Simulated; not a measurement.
**Local coordination and C_Q of ¹⁷O**

All values are calculated (DFT, r2SCAN, plane waves and PAW, scalar-relativistic, 500 eV cutoff), not measured. Q = -25.58 mb (Pyykkö 2018), I = 5/2. The cells come from the COD, with the atoms relaxed (PBE, cell held). Calculated pressures reach 3 GPa in size and forces 0.2 eV/Å in them. Spin–orbit coupling is left out, which moves gradients at and beside heavy atoms (Ba, Bi) by some per cent and at some sites by far more. At most two sites a crystal are listed; metals, magnetic cells and gradients under 0.03 × 10²¹ V/m² (0.12 where the gap is under 1 eV) that symmetry doesn't force to zero are left out, and those under about 0.1 are uncertain even in sign.

| crystal | space group | first shell of O | C_Q (MHz) | η |
| --- | --- | --- | --- | --- |
| BaBiO3 | C2/m | 2 Bi at 2.14–2.28 Å, angle 160°; also 2 Ba at 2.77–2.79 Å | -6.82 | 0.02 |
| SrTiO3 | I4/mcm | 2 Ti at 1.95 Å, angle 180°; also 4 Sr at 2.76 Å | -0.934 | 0.00 |
| SrTiO3 | I4/mcm | 2 Ti at 1.96 Å, angle 170°; also 4 Sr at 2.64–2.88 Å | -1.08 | 0.04 |
| BaBiO3 | C2/m | 2 Bi at 2.15–2.30 Å, 1 Ba at 2.65 Å; also 2 Ba at 3.12 Å | -6.88 | 0.06 |
| Ga2O3 | C2/m | 3 Ga at 1.84–1.94 Å | 6.78 | 0.06 |
| SnO2 | P4_2/mnm | 3 Sn at 2.05–2.06 Å | ? | ? |
| TiO2 | P4_2/mnm | 3 Ti at 1.95–1.98 Å | ? | ? |
| ZrO2 | Pca2_1 | 3 Zr at 2.04–2.16 Å; also 1 Zr at 3.28 Å | 1.62 | 0.66 |
| Cu2O | Pn-3m | 4 Cu at 1.84 Å | ? | ? |
| Ga2O3 | C2/m | 4 Ga at 1.87–2.07 Å | -2.48 | 0.01 |
| ZnO | P6_3mc | 4 Zn at 1.98 Å; also 1 Zn at 3.22 Å | 0.173 | 0.00 |
| ZrO2 | Pca2_1 | 4 Zr at 2.13–2.26 Å | -1.37 | 0.22 |

(1) Estimate the withheld values.

Results:

(1) SnO2 (3 Sn at 2.05–2.06 Å): C_Q = 6.38 MHz, η = 0.12; TiO2 (3 Ti at 1.95–1.98 Å): C_Q = 1.65 MHz, η = 0.88; Cu2O (4 Cu at 1.84 Å): C_Q = 0 MHz, η = –.

By the number of first neighbours, |C_Q| spans 0.93 to 6.8 MHz with 2, 1.6 to 6.9 MHz with 3, 0 to 2.5 MHz with 4.

In BaBiO3 small gradients can still move by 0.1 × 10²¹ V/m² or more with the k-mesh.

Run times: 8 timed runs behind this (inputs of 4 to 12 atoms) took 1.6 to 23 s of wall time each (median 13 s), on 1 to 4 threads of various AMD EPYC and Intel Xeon processors. Launch command of the longest: `dft run input.yaml --threads 4 --pin off --max-ram 8192MiB --backend cpu --events-out ev --progress --plain --runs-dir out`. The hosts were shared, and the program was a development build.
